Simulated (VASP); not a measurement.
# Co5Si22 (an interface model) in VASP: settings compared

Aim: see how the results for Co5Si22 (an interface model) move with the level of theory and the settings. Levels: PBEsol, LDA. Tasks: single point.

All numbers are computed with VASP 6.6.1; they aren't measurements. Logs are shortened: lines on timing, memory, paths and dates and some standing lists are left out, and cuts for length are marked.

## (1) The crystal as given

The cell holds a interface, 27 atoms: a = 3.840 Å, b = 3.840 Å, c = 34.238 Å, α = 90.00°, β = 90.00°, γ = 120.00°.

The cell was built by a generator and needn't be a form met in nature.

## (2) Single point, PBEsol

Input file INCAR:

```
PREC = Accurate
ENCUT = 520
EDIFF = 1E-6
ISMEAR = 0
SIGMA = 0.05
LREAL = Auto
LASPH = T
NELM = 100
ALGO = Fast
ISIF = 2
LWAVE = F
LCHARG = F
GGA = PS
NBANDS = 86
```

Input file KPOINTS:

```
regular mesh
0
Gamma
  8 8 1
```

Input file POSCAR:

```
Co5Si22
1.0
    3.8402969286      0.0000000000      0.0000000000
   -1.9201484643      3.3257946983      0.0000000000
    0.0000000000      0.0000000000     34.2375095188
Si Co
22 5
Direct
    0.3333333333      0.6666666667     -0.0052142244
    0.6666666667      0.3333333333      0.0174718467
    0.6666666667      0.3333333333      0.0861760409
    0.0000000000      0.0000000000      0.1090656151
    0.0000000000      0.0000000000      0.1777761732
    0.3333333333      0.6666666667      0.2006711491
    0.3333333333      0.6666666667      0.2693738873
    0.6666666667      0.3333333333      0.2922688633
    0.6666666667      0.3333333333      0.3609794214
    0.0000000000      0.0000000000      0.3838689956
    0.0000000000      0.0000000000      0.4525731897
    0.3333333333      0.6666666667      0.4752592609
    0.3333333333      0.6666666667      0.5441728664
    0.0000000000      0.0000000000      0.5795906936
    0.6666666667      0.3333333333      0.6272531583
    0.3333333333      0.6666666667      0.6682244212
    0.0000000000      0.0000000000      0.7141379098
    0.6666666667      0.3333333333      0.7559071267
    0.3333333333      0.6666666667      0.8018206153
    0.0000000000      0.0000000000      0.8427918782
    0.6666666667      0.3333333333      0.8904543428
    0.3333333333      0.6666666667      0.9258721701
    0.6666666667      0.3333333333      0.5615094122
    0.0000000000      0.0000000000      0.6464117064
    0.3333333333      0.6666666667      0.7350225182
    0.6666666667      0.3333333333      0.8236333300
    0.0000000000      0.0000000000      0.9085356242
```

Potentials or basis: VASP PAW PBE potentials, release 64 (Si, Co).

Command:

```sh
$ cat potpaw_PBE.64/Si/POTCAR potpaw_PBE.64/Co/POTCAR > POTCAR
$ mpirun -np 1 vasp_std > vasp.out
```

OUTCAR:

```text
PREC = Accurate
   ENCUT = 520
   EDIFF = 1E-6
   ISMEAR = 0
   LREAL = Auto
   LASPH = T
   NELM = 100
   ISIF = 2
   GGA = PS

 ion  position               nearest neighbor table
   1  0.333  0.667  0.995-   2 2.35   2 2.35   2 2.35  22 2.36
   2  0.667  0.333  0.017-   1 2.35   1 2.35   1 2.35   3 2.35
   3  0.667  0.333  0.086-   4 2.35   4 2.35   4 2.35   2 2.35
   4  0.000  0.000  0.109-   3 2.35   3 2.35   3 2.35   5 2.35
   5  0.000  0.000  0.178-   6 2.35   6 2.35   6 2.35   4 2.35
   6  0.333  0.667  0.201-   5 2.35   5 2.35   5 2.35   7 2.35
   7  0.333  0.667  0.269-   8 2.35   8 2.35   8 2.35   6 2.35
   8  0.667  0.333  0.292-   7 2.35   7 2.35   7 2.35   9 2.35
   9  0.667  0.333  0.361-  10 2.35  10 2.35  10 2.35   8 2.35
  10  0.000  0.000  0.384-   9 2.35   9 2.35   9 2.35  11 2.35
  11  0.000  0.000  0.453-  12 2.35  12 2.35  12 2.35  10 2.35
  12  0.333  0.667  0.475-  11 2.35  11 2.35  11 2.35  13 2.36
  13  0.333  0.667  0.544-  23 2.30  23 2.30  23 2.30  12 2.36  14 2.53  14 2.53  14 2.53
  14  0.000  0.000  0.580-  24 2.29  23 2.30  23 2.30  23 2.30  13 2.53  13 2.53  13 2.53  15 2.75
                            15 2.75  15 2.75
  15  0.667  0.333  0.627-  23 2.25  24 2.31  24 2.31  24 2.31  16 2.62  16 2.62  16 2.62  14 2.75
                            14 2.75  14 2.75
  16  0.333  0.667  0.668-  25 2.29  24 2.34  24 2.34  24 2.34  15 2.62  15 2.62  15 2.62  17 2.72
                            17 2.72  17 2.72
  17  0.000  0.000  0.714-  24 2.32  25 2.33  25 2.33  25 2.33  18 2.64  18 2.64  18 2.64  16 2.72
                            16 2.72  16 2.72
  18  0.667  0.333  0.756-  26 2.32  25 2.33  25 2.33  25 2.33  17 2.64  17 2.64  17 2.64  19 2.72
[... 11 lines left out ...]
  25  0.333  0.667  0.735-  16 2.29  19 2.29  17 2.33  17 2.33  17 2.33  18 2.33  18 2.33  18 2.33

  26  0.667  0.333  0.824-  21 2.29  20 2.31  20 2.31  20 2.31  18 2.32  19 2.34  19 2.34  19 2.34

  27  0.000  0.000  0.909-  20 2.25  22 2.30  22 2.30  22 2.30  21 2.30  21 2.30  21 2.30

  LATTYP: Found a hexagonal cell.
 ALAT       =     3.8402969286
 C/A-ratio  =     8.9153287247

  Lattice vectors:

 A1 = (   3.8402969286,   0.0000000000,   0.0000000000)
 A2 = (  -1.9201484643,   3.3257946983,   0.0000000000)
 A3 = (   0.0000000000,   0.0000000000,  34.2375095188)

Analysis of symmetry for initial positions (statically):
=====================================================================
 Subroutine PRICEL returns:
 Original cell was already a primitive cell.

 Routine SETGRP: Setting up the symmetry group for a
 hexagonal supercell.

 Subroutine GETGRP returns: Found 12 space group operations
 (whereof  6 operations were pure point group operations)
 out of a pool of 24 trial point group operations.

The static configuration has the point symmetry C_3v.
 The point group associated with its full space group is D_3d.

Analysis of symmetry for dynamics (positions and initial velocities):
=====================================================================
 Subroutine PRICEL returns:
 Original cell was already a primitive cell.

 Routine SETGRP: Setting up the symmetry group for a
 hexagonal supercell.

 Subroutine GETGRP returns: Found 12 space group operations
 (whereof  6 operations were pure point group operations)
 out of a pool of 24 trial point group operations.

The dynamic configuration has the point symmetry C_3v.
 The point group associated with its full space group is D_3d.

 Subroutine INISYM returns: Found 12 space group operations
 (whereof  6 operations are pure point group operations),
 and found     1 'primitive' translations

----------------------------------------------------------------------------------------

                                     Primitive cell

  volume of cell :     437.2828

  direct lattice vectors                    reciprocal lattice vectors
     3.840296929  0.000000000  0.000000000     0.260396531  0.150340008  0.000000000
    -1.920148464  3.325794698  0.000000000     0.000000000  0.300680015  0.000000000
[... 47 lines left out ...]
   NUPDOWN=      -1.0000    fix difference up-down
   EMIN   =  10.00;   EMAX   =-10.00  energy-range for DOS
   EFERMI =   0.00;   METHOD = LEGACY
   ISMEAR =     0;   SIGMA  =   0.05  broadening in eV -4-tet -1-fermi 0-gaus
   EFERMI_NEDOS =   21; number of points for ismear=-14 and -15
   IALGO  =     68    algorithm
   IMIX   =      4    mixing-type and parameters
     AMIX     =   0.40;   BMIX     =  1.00
     AMIX_MAG =   1.60;   BMIX_MAG =  1.00
  volume/ion in A,a.u.               =      16.20       109.29
  Fermi-wavevector in a.u.,A,eV,Ry     =   1.100959  2.080511 16.491775  1.212111
  Thomas-Fermi vector in A             =   2.237379
   LORBIT       =      0    0 simple, 1 ext, 2 COOP (PROOUT), +10 PAW based schemes
   GGA     = PS    functional components
   LHFCALC =     F    Hartree Fock is set to
   AEXX    =    0.0000 exact exchange contribution
   IVDW    =     0    specifies the selected vdW correction
   LEPSILON=     F    determine dielectric tensor
   LRPA    =     F    only Hartree local field effects (RPA)
 non-spin polarized calculation
 RMM-DIIS sequential band-by-band and
 Gauss-broadening in eV      SIGMA  =   0.05
  energy-cutoff  :      520.00
  volume of cell :      437.28
 maximum number of plane-waves:     11819
 NGX is ok and might be reduce to    30
   NGX = 15   NGY = 15   NGZ =127

 number of electron     132.9999986 magnetization

 Free energy of the ion-electron system (eV)
  ---------------------------------------------------
  ext. energy  EPLUGINS =         0.00000000
  ---------------------------------------------------
  free energy    TOTEN  =      -172.24427073 eV

  energy without entropy =     -172.23242890  energy(sigma->0) =     -172.23834982

 E-fermi :   7.6653     XC(G=0): -10.5206

 val. band max:        7.6419300641   @ k =   0.2500   0.1250   0.0000
 cond. band min:       7.6678408906   @ k =   0.1250  -0.0000   0.0000
 fundamental gap:      0.0259108265
 Fermi energy:         7.6652612631

 k-point     1 :       0.0000    0.0000    0.0000
  band No.  band energies     occupation
      1      -5.4724      2.00000
      2      -5.1901      2.00000
      3      -4.6421      2.00000
      4      -4.4520      2.00000
      5      -4.2994      2.00000
      6      -3.8925      2.00000
[... 799 lines left out ...]
     77      10.3290      0.00000
     78      10.3302      0.00000
 [bands above 78 left out]

------------------------ aborting loop because EDIFF is reached ----------------------------------------

  FORCE on cell =-STRESS in cart. coord.  units (eV):
  Direction    XX          YY          ZZ          XY          YZ          ZX
  --------------------------------------------------------------------------------------
  -------------------------------------------------------------------------------------
  Total       -3.5123750     -3.5123750      0.3426221      0.0000000     -0.0000000      0.0000000
  in kB      -12.8691259    -12.8691259      1.2553461      0.0000000     -0.0000000      0.0000000
  external PRESSURE =      -8.1609686 kB  Pullay stress =       0.0000000 kB

 VOLUME and BASIS-vectors are now :
 -----------------------------------------------------------------------------
  energy-cutoff  :      520.00
  volume of cell :      437.28
      direct lattice vectors                 reciprocal lattice vectors
     3.840296929  0.000000000  0.000000000     0.260396531  0.150340008  0.000000000
    -1.920148464  3.325794698  0.000000000     0.000000000  0.300680015  0.000000000
     0.000000000  0.000000000 34.237509519     0.000000000  0.000000000  0.029207732

 POSITION                                       TOTAL-FORCE (eV/Angst)
 -----------------------------------------------------------------------------------
     -0.00000      2.21720     34.05899        -0.000000      0.000000     -0.007413
      1.92015      1.10860      0.59819         0.000000      0.000000      0.000609
      1.92015      1.10860      2.95045         0.000000     -0.000000      0.002102
      0.00000      0.00000      3.73414        -0.000000      0.000000     -0.003366
      0.00000      0.00000      6.08661        -0.000000     -0.000000     -0.002288
     -0.00000      2.21720      6.87048         0.000000      0.000000     -0.001214
[... 19 lines left out ...]
      1.92015      1.10860     28.19915         0.000000     -0.000000     -0.011603
      0.00000      0.00000     31.10600        -0.000000     -0.000000      0.020364
 -----------------------------------------------------------------------------------
    total drift:                                0.000000      0.000000     -0.000154

  FREE ENERGIE OF THE ION-ELECTRON SYSTEM (eV)
  ---------------------------------------------------
  free  energy   TOTEN  =      -172.2442707306 eV

  energy  without entropy=     -172.2324289002  energy(sigma->0) =     -172.23834982
```

It took 9.5 min on 1 thread of Intel Xeon 6975P-C (Granite Rapids), shared host; peak memory 0.62 GiB.

What came out:

- Free energy: -172.2443 eV
- Pressure: -0.8 GPa
- Largest force: 0.020 eV/Å
- Band gap on the k mesh: none (metal or under the smearing width)

Forces in eV/Å, atoms in the order of the input:
```
Si   0.000  0.000 -0.007
Si   0.000  0.000  0.001
Si   0.000  0.000  0.002
Si   0.000  0.000 -0.003
Si   0.000  0.000 -0.002
Si   0.000  0.000 -0.001
Si   0.000  0.000  0.001
Si   0.000  0.000  0.002
Si   0.000  0.000  0.003
Si   0.000  0.000 -0.002
Si   0.000  0.000 -0.001
Si   0.000  0.000  0.007
Si   0.000  0.000 -0.006
Si   0.000  0.000 -0.010
Si   0.000  0.000  0.018
Si   0.000  0.000 -0.001
Si   0.000  0.000  0.001
Si   0.000  0.000 -0.001
Si   0.000  0.000  0.001
Si   0.000  0.000 -0.018
Si   0.000  0.000  0.010
Si   0.000  0.000  0.006
Co   0.000  0.000 -0.020
Co   0.000  0.000  0.012
Co   0.000  0.000  0.000
Co   0.000  0.000 -0.012
Co   0.000  0.000  0.020
```

Levels at points of the mesh, in eV from the Fermi level:
```csv
k point,band 65,band 66,band 67,band 68,band 69,band 70,band 71,band 72
"(0.00, 0.00, 0.00)",1.10,1.26,1.35,1.44,1.61,1.67,1.80,1.80
"(0.50, 0.00, 0.00)",-1.03,-0.89,-0.66,-0.48,0.23,0.24,0.46,0.62
```

Caveat: the PAW data sets were made with another functional, which shifts forces and pressure a little.

## (3) Single point, PBEsol

This run uses another cell than the first one, of 16.57 Å³/atom, 1.023 times its volume.

Input file INCAR:

```
ALGO = Fast
EDIFF = 1E-6
ENCUT = 520
GGA = PS
ISIF = 2
ISMEAR = 0
LASPH = T
LCHARG = T
LELF = T
LREAL = Auto
LVHAR = T
LWAVE = F
NBANDS = 86
NELM = 100
PREC = Accurate
SIGMA = 0.05
```

Input file KPOINTS:

```
k-points
0
Gamma
  8 8 1
```

Input file POSCAR:

```
Co5Si22
1.0
    3.8402969286      0.0000000000      0.0000000000
   -1.9201484643      3.3257946983      0.0000000000
    0.0000000000      0.0000000000     35.0218438878
Si Co
22 5
Direct
    0.3333333333      0.6666666667      0.0000000000
    0.6666666667      0.3333333333      0.0223830970
    0.6666666667      0.3333333333      0.0895323879
    0.0000000000      0.0000000000      0.1119154849
    0.0000000000      0.0000000000      0.1790647758
    0.3333333333      0.6666666667      0.2014478728
    0.3333333333      0.6666666667      0.2685971637
    0.6666666667      0.3333333333      0.2909802607
    0.6666666667      0.3333333333      0.3581295516
    0.0000000000      0.0000000000      0.3805126486
    0.0000000000      0.0000000000      0.4476619395
    0.3333333333      0.6666666667      0.4700450365
    0.3333333333      0.6666666667      0.5371460152
    0.0000000000      0.0000000000      0.5811185714
    0.6666666667      0.3333333333      0.6250911276
    0.3333333333      0.6666666667      0.6690636839
    0.0000000000      0.0000000000      0.7130362401
    0.6666666667      0.3333333333      0.7570087964
    0.3333333333      0.6666666667      0.8009813526
    0.0000000000      0.0000000000      0.8449539088
    0.6666666667      0.3333333333      0.8889264651
    0.3333333333      0.6666666667      0.9328990213
    0.6666666667      0.3333333333      0.5591322933
    0.0000000000      0.0000000000      0.6470774058
    0.3333333333      0.6666666667      0.7350225182
    0.6666666667      0.3333333333      0.8229676307
    0.0000000000      0.0000000000      0.9109127432
```

Potentials or basis: VASP PAW PBE potentials, release 64 (Si, Co).

Command:

```sh
$ cat potpaw_PBE.64/Si/POTCAR potpaw_PBE.64/Co/POTCAR > POTCAR
$ mpirun -np 1 vasp_std > vasp.out
```

Run time: 11 min. Hardware: 1 thread of Intel Xeon 6975P-C (Granite Rapids), shared host; peak memory 0.63 GiB.

Results (log left out):

```
Free energy            : -171.6805 eV
Pressure               : -4.0 GPa
Largest force          : 1.143 eV/Å
Band gap on the k mesh : none (metal or under the smearing width)
```

Forces in eV/Å, atoms in the order of the input:
```
Si   0.000  0.000  0.048
Si   0.000  0.000 -0.114
Si   0.000  0.000  0.031
Si   0.000  0.000 -0.008
Si   0.000  0.000  0.002
Si   0.000  0.000 -0.005
Si   0.000  0.000  0.005
Si   0.000  0.000 -0.002
Si   0.000  0.000  0.008
Si   0.000  0.000 -0.031
Si   0.000  0.000  0.114
Si   0.000  0.000 -0.048
Si   0.000  0.000  1.143
Si   0.000  0.000 -0.869
Si   0.000  0.000  0.126
Si   0.000  0.000 -0.130
Si   0.000  0.000  0.182
Si   0.000  0.000 -0.182
Si   0.000  0.000  0.130
Si   0.000  0.000 -0.126
Si   0.000  0.000  0.869
Si   0.000  0.000 -1.143
Co   0.000  0.000  0.337
Co   0.000  0.000 -0.302
Co   0.000  0.000  0.000
Co   0.000  0.000  0.302
Co   0.000  0.000 -0.337
```

Stress tensor (GPa, compression positive):
```
-4.19  0.00  0.00
 0.00 -4.19  0.00
 0.00  0.00 -3.63
```

Levels at points of the mesh, in eV from the Fermi level:
```tsv
k point	band 64	band 65	band 66	band 67	band 68	band 69	band 70	band 71
(0.00, 0.00, 0.00)	1.11	1.33	1.35	1.35	1.46	1.66	1.87	1.94
(0.50, 0.00, 0.00)	-1.06	-0.77	-0.72	-0.54	-0.54	-0.03	-0.02	0.49
```

Caveat: the PAW data sets were made with another functional, which shifts forces and pressure a little. Spin polarisation is off, so any magnetic state and its effect on volume and gap are missing.

## (4) Single point, LDA

Input file INCAR:

```
ALGO = Fast
EDIFF = 1E-6
ENCUT = 520
ISIF = 2
ISMEAR = 0
LASPH = T
LCHARG = F
LREAL = Auto
LWAVE = F
NBANDS = 86
NELM = 100
PREC = Accurate
SIGMA = 0.05
```

Input file KPOINTS:

```
k-points
0
Gamma
  12 12 1
```

Input file POSCAR:

```
Co5Si22
1.0
    3.8402969286      0.0000000000      0.0000000000
   -1.9201484643      3.3257946983      0.0000000000
    0.0000000000      0.0000000000     34.2375095188
Si Co
22 5
Direct
    0.3333333333      0.6666666667     -0.0052142244
    0.6666666667      0.3333333333      0.0174718467
    0.6666666667      0.3333333333      0.0861760409
    0.0000000000      0.0000000000      0.1090656151
    0.0000000000      0.0000000000      0.1777761732
    0.3333333333      0.6666666667      0.2006711491
    0.3333333333      0.6666666667      0.2693738873
    0.6666666667      0.3333333333      0.2922688633
    0.6666666667      0.3333333333      0.3609794214
    0.0000000000      0.0000000000      0.3838689956
    0.0000000000      0.0000000000      0.4525731897
    0.3333333333      0.6666666667      0.4752592609
    0.3333333333      0.6666666667      0.5441728664
    0.0000000000      0.0000000000      0.5795906936
    0.6666666667      0.3333333333      0.6272531583
    0.3333333333      0.6666666667      0.6682244212
    0.0000000000      0.0000000000      0.7141379098
    0.6666666667      0.3333333333      0.7559071267
    0.3333333333      0.6666666667      0.8018206153
    0.0000000000      0.0000000000      0.8427918782
    0.6666666667      0.3333333333      0.8904543428
    0.3333333333      0.6666666667      0.9258721701
    0.6666666667      0.3333333333      0.5615094122
    0.0000000000      0.0000000000      0.6464117064
    0.3333333333      0.6666666667      0.7350225182
    0.6666666667      0.3333333333      0.8236333300
    0.0000000000      0.0000000000      0.9085356242
```

Potentials or basis: VASP PAW LDA potentials, release 64 (Si, Co).

Command:

```sh
$ cat potpaw_LDA.64/Si/POTCAR potpaw_LDA.64/Co/POTCAR > POTCAR
$ mpirun -np 1 vasp_std > vasp.out
```

It took 17 min on 1 thread of Intel Xeon 6975P-C (Granite Rapids), shared host; peak memory 0.63 GiB.

Results (log left out):

```yaml
Free_energy: -179.4021 eV
Pressure: -3.5 GPa
Largest_force: 0.189 eV/Å
Band_gap_on_the_k_mesh: none (metal or under the smearing width)
```

Forces in eV/Å, atoms in the order of the input:
```
Si   0.000  0.000 -0.013
Si   0.000  0.000  0.005
Si   0.000  0.000 -0.001
Si   0.000  0.000  0.000
Si   0.000  0.000 -0.004
Si   0.000  0.000  0.001
Si   0.000  0.000 -0.001
Si   0.000  0.000  0.004
Si   0.000  0.000  0.000
Si   0.000  0.000  0.001
Si   0.000  0.000 -0.005
Si   0.000  0.000  0.013
Si   0.000  0.000  0.011
Si   0.000  0.000 -0.057
Si   0.000  0.000 -0.019
Si   0.000  0.000  0.059
Si   0.000  0.000 -0.111
Si   0.000  0.000  0.111
Si   0.000  0.000 -0.059
Si   0.000  0.000  0.019
Si   0.000  0.000  0.057
Si   0.000  0.000 -0.011
Co   0.000  0.000  0.189
Co   0.000  0.000  0.013
Co   0.000  0.000  0.000
Co   0.000  0.000 -0.013
Co   0.000  0.000 -0.189
```

Stress tensor (GPa, compression positive):
```
-4.07  0.00  0.00
 0.00 -4.07  0.00
 0.00  0.00 -2.33
```

Levels at points of the mesh, in eV from the Fermi level:
```
           k point  band 66  band 67  band 68  band 69  band 70  band 71
(0.00, 0.00, 0.00)     1.22     1.32     1.40     1.55     1.64     1.82
(0.50, 0.00, 0.00)    -0.89    -0.66    -0.48     0.23     0.25     0.47
```

## (5) Overview

| level | potentials or basis | cell | k mesh | gap on the mesh (eV) | pressure (GPa) | largest force (eV/Å) |
| --- | --- | --- | --- | --- | --- | --- |
| PBEsol | VASP PAW PBE potentials, release 64 (Si, Co) | P-3m1, 16.2 Å³/atom | 8 × 8 × 1 | none | -0.8 | 0.02 |
| PBEsol | VASP PAW PBE potentials, release 64 (Si, Co) | P-3m1, 16.57 Å³/atom | 8 × 8 × 1 | none | -4.0 | 1.14 |
| LDA | VASP PAW LDA potentials, release 64 (Si, Co) | P-3m1, 16.2 Å³/atom | 12 × 12 × 1 | none | -3.5 | 0.19 |

Alike in all rows: task single point; no spin polarisation; cutoff (eV) 520; smearing gaussian 0.05 eV.

Caveats: the PAW data sets were made with another functional, which shifts forces and pressure a little (some runs).

Absolute energies hang on the potentials; compare differences alone.
